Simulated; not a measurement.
## LaZn₃ in the AuCu3-type structure

Computed with an electronic-structure code (plane waves, PAW, 420 eV cutoff): PBEsol, scalar-relativistic, no spin polarisation, 8×8×8 k-mesh, Gaussian smearing of 0.05 eV. The datasets are the program's generated set soft_2.

```
La Zn
1.0
     4.38088    0.00000    0.00000
     0.00000    4.38088    0.00000
     0.00000    0.00000    4.38088
La Zn
1 3
Direct
  0.00000 0.00000 0.00000
  0.00000 0.50000 0.50000
  0.50000 0.50000 0.00000
  0.50000 0.00000 0.50000
```

The cell came from substitution into a structure type; whether the compound takes it is for experiment to say.

The cell has space group Pm-3m (read at 0.01 Å). In it the stress is 0.00, 0.00, 0.00, 0.00, 0.00, 0.00 GPa and the largest force component 0.000 eV/Å. Each change below starts from this cell, without further relaxation. Stress is in GPa, positive in compression, in the order xx, yy, zz, yz, xz, xy; energies are counted from the cell above and are free energies with the smearing's entropy, which match forces and stress in a metal.

Q: What happens when atom 1 (La) is moved by 0.08 Å along z?

A: The energy changes by 19.3 meV per cell, and the force on it along the shift is -0.484 eV/Å (−F/u = 6.05 eV/Å²). Stress: 0.11, 0.11, 0.09, 0.00, 0.00, 0.00.
| atom | Fx (eV/Å) | Fy | Fz |
| --- | --- | --- | --- |
| La1 | 0.000 | 0.000 | -0.484 |
| Zn2 | 0.000 | 0.000 | 0.232 |
| Zn3 | 0.000 | 0.000 | 0.020 |
| Zn4 | 0.000 | 0.000 | 0.232 |
In a harmonic crystal the energy would rise by −½F·u = ½ × 6.05 × 0.08² eV = 19.4 meV, which matches.

Q: A single strain component, atoms carried along, gave the stress -0.44, -0.82, -0.44, 0.00, 0.00, 0.00. Which component, and about how large?

A: An engineering strain of 1 % in yy; the energy changes by 2.2 meV per cell.

Scalar-relativistic only: spin–orbit splittings of the heavy atoms' levels are missing.

Run times: 3 timed runs behind this (PBEsol single point; inputs of 4 atoms) took 6.8 to 14 s of wall time each, on 4 threads of Arm Neoverse N1. Launch command: `dft run input.yaml --threads 4 --pin off --max-ram 4096MiB --backend cpu --events-out ev --progress --plain --runs-dir out`. The hosts were shared with other jobs. The program was a development build.
